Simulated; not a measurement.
Computed properties of ZnSe (NiAs type)

All numbers come from a PAW code. Note: simulated data, non-magnetic, for a generated structure that need not be the stable one.

The cell is ZnSe (NiAs type); cell and atoms were relaxed with r2SCAN. It is hexagonal, P6_3/mmc (No. 194); conventional cell a = 3.780 Å, c = 6.132 Å, 18.97 Å³ an atom. Zn has 6 Se at 2.67 Å; Se has 6 Zn at 2.67 Å.

```
Zn Se
1.0
     3.77967    0.00000    0.00000
    -1.88983    3.27329    0.00000
     0.00000    0.00000    6.13190
Zn Se
2 2
Cartesian
  0.0000 0.0000 0.0000
  0.0000 0.0000 3.0659
  0.0000 2.1822 1.5330
  1.8898 1.0911 4.5989
```

Relaxed lattice by functional, symmetry kept:
```json
{"functional": "PBE", "k mesh": "12×12×4", "a (Å)": "3.818", "c (Å)": "6.183", "volume (Å³/atom)": "19.52"}
{"functional": "r2SCAN", "k mesh": "12×12×4", "a (Å)": "3.780", "c (Å)": "6.132", "volume (Å³/atom)": "18.97"}
{"functional": "PBEsol", "k mesh": "12×12×4", "a (Å)": "3.744", "c (Å)": "6.087", "volume (Å³/atom)": "18.48"}
{"functional": "LDA", "k mesh": "12×12×4", "a (Å)": "3.705", "c (Å)": "6.021", "volume (Å³/atom)": "17.89"}
{"functional": "HSE06", "k mesh": "6×6×4", "a (Å)": "3.793", "c (Å)": "6.138", "volume (Å³/atom)": "19.12"}
```

Band edges at fixed r2SCAN geometry:
```
  level   k mesh             gap (eV)      kind           edges  least direct gap (eV)        rough cost
    LDA  12×12×4  none (overlap 0.58)         –               –                      –   18 core-seconds
    PBE  12×12×4  none (overlap 0.42)         –               –                      –   24 core-seconds
PBE+SOC  12×12×4  none (overlap 0.44)         –               –                      –  2.6 core-minutes
 r2SCAN  12×12×4  none (overlap 0.01)         –               –                      –   40 core-seconds
  HSE06    6×6×4                 0.46  indirect  Γ–M (0.33) → K                   1.74    9 core-minutes
```
All runs use a smearing of 0.02 eV.
Wave cutoffs: 420 eV, 500 eV (r2SCAN).
Points off the special ones are mesh points or PBE's searched band edges, reused at the other levels. Run but not listed, since they were read on a mesh alone, on too coarse a mesh, or into states of the vacuum: HSE06+SOC.
Costs come from shared machines and give only the order; PBE's includes the band path. The runs had 2 threads of Arm Neoverse N1, on a shared host.

With HSE06 the valence top lies at Γ–M (0.33 of the way from Γ) and the conduction bottom at K, 0.46 eV higher; the smallest vertical gap, at Γ, is 1.74 eV. With PBE+SOC the bands overlap by 0.44 eV (counted from 1, band 56 peaks at Γ–M (0.33 of the way from Γ) and band 57 bottoms out at K): no gap.

The levels disagree on the kind of gap: indirect with HSE06; no gap with LDA, PBE, PBE+SOC, r2SCAN.

Only the levels marked +SOC include spin-orbit coupling.

Overlapping bands make a metal at that level, for which these meshes are coarse; small forces, stresses and energy differences are uncertain.

The meshes of the hybrids are coarse, so their gaps aren't converged to the digits shown.
